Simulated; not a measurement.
# Two states of Yb₂Si₂O₇

```
Yb Si O
1.0
     5.56875    0.00000    0.00000
    -1.60448   -5.38390    0.00000
     0.00000    0.00000   20.60739
Yb Si O
2 2 7
Direct
  0.83220 0.41762 0.58303
  0.43946 0.79021 0.58753
  0.29640 0.26690 0.49588
  0.84182 0.82724 0.44929
  0.06551 0.03393 0.47390
  0.40949 0.41010 0.42509
  0.71282 0.69016 0.52499
  0.19947 0.47574 0.53078
  0.63855 0.92842 0.41503
  0.93180 0.64730 0.41247
  0.51836 0.16308 0.53219
```

Level: PBE, dipole correction along c; 420 eV; 4×4×1 Γ-centred mesh; fermi-dirac occupations (width 0.0473 eV); the program, fixed geometry.

State A: O6 up, O9 up, O10 up (collinear spin). State B: no moments (collinear spin).

Task: Which state is lower, and how do they differ?

Result: State A is lower by 64.5 meV an atom at zero smearing; in free energy at this smearing B lies +60.0 meV an atom from A.

```json
{"state": "A", "free energy (meV/atom)": "0.0", "largest moment in a small sphere (μB)": "0.69", "net moment (μB/cell)": "2.84", "gap on mesh (eV)": "metal", "pressure (GPa)": "1.8", "largest force (eV/Å)": "7.97"}
{"state": "B", "free energy (meV/atom)": "60.0", "largest moment in a small sphere (μB)": "0.00", "net moment (μB/cell)": "0.00", "gap on mesh (eV)": "metal", "pressure (GPa)": "1.7", "largest force (eV/Å)": "7.90"}
```

Origin: a slab in vacuum, so it need not be a known compound. Caveats: the exchange-correlation potential is rough where the density is thin; semilocal functionals often miss the gap of such magnets; atoms or cell far from equilibrium; stress is the mean over slab and vacuum; f shells without a U or exact exchange are poorly placed; the input typed no starting moments.

Of two timed runs behind this (inputs of 11 atoms), the shorter took 40 s of wall time and the longer 71 s, on 4 threads (processor not recorded). The program was a development build.
